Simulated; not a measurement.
## Ca3Sb2 single point

Input file of the program:

```yaml
crystal:
  lattice:
    - [-0.019709, 4.634718, 0.090961]
    - [4.679959, -0.019709, 0.009695]
    - [2.313184, 2.148566, -7.980701]
  atoms:
    - { symbol: Sb, position: [0.15064, 0.074183, 0.728568] }
    - { symbol: Ca, position: [0.234939, 0.355538, 0.396893] }
    - { symbol: Ca, position: [0.53337, 0.056573, 0.993355] }
    - { symbol: Ca, position: [0.002967, 0.528688, 0.010193] }
    - { symbol: Sb, position: [0.886195, 0.87478, 0.288574] }
kpoints:
  mp_grid: { grid: [4, 4, 3], shift: [0.0, 0.5, 0.0] }
magnetization:
  spin_polarized: false
scf:
  occupations: { method: fermi_dirac }
  lower_state_search: "off"
  max_iter: 200
hamiltonian:
  pseudopotentials: { kind: paw }
  xc:
    exchange: { pbe: { weight: 1.0, kappa: 0.96, mu: 0.2149 } }
    correlation: lda
basis:
  ecutwfc: 420
  fft_grid_basis: typed
output:
  forces: true
  stress: true
  eigenvalues: true
  bader: true
  populations: true
  elf: true
  write_potential: true
  volumetric_format: npy
  dos:
    e_range: [-12, 8]
    de: 0.05
    projected: { site_lists: { Ca: [Ca], Sb: [Sb] } }
checkpoint:
  read: saved_state
```

The saved state is an earlier solution for the same cell, perhaps on another mesh. 

Excerpt of what it printed:

```
Free energy (F): -18599.7573 eV
Harris-Foulkes:  -18599.7573 eV  (|F-HF|=1.71e-8)
Internal energy: -18599.6352 eV  (E = F + TS)
E sigma→0 (E₀):  -18599.6963 eV
Entropy (-TS):   -0.1222 eV (-24.433 meV/atom)
Fermi energy:    6.2736 eV
--- Forces (eV/Å), atoms counted from 1 ---
  atom   1  Sb     0.1215     0.2401    -1.8256
  atom   2  Ca     0.0747     0.5432     1.1358
  atom   3  Ca    -0.3825    -0.3641     0.1994
  atom   4  Ca    -0.2888     0.1676    -0.0576
  atom   5  Sb     0.4751    -0.5867     0.5481
--- Stress (GPa, compression-positive) ---
        5.5407      -0.5881       1.9689
       -0.5881       4.8386      -1.7546
        1.9689      -1.7546       7.0662
  P = ⅓ Tr σ = 5.8152 GPa (58.152 kbar)
```

Origin: a cell with a point defect, so it need not be a known compound. Caveats: the k mesh is coarse if the cell is a metal; atoms or cell far from equilibrium; forces of this functional can be a tenth off on these datasets.

Run time: the run behind this (5 atoms in its input) took 66 s of wall time on one thread (processor not recorded). The program was a development build.
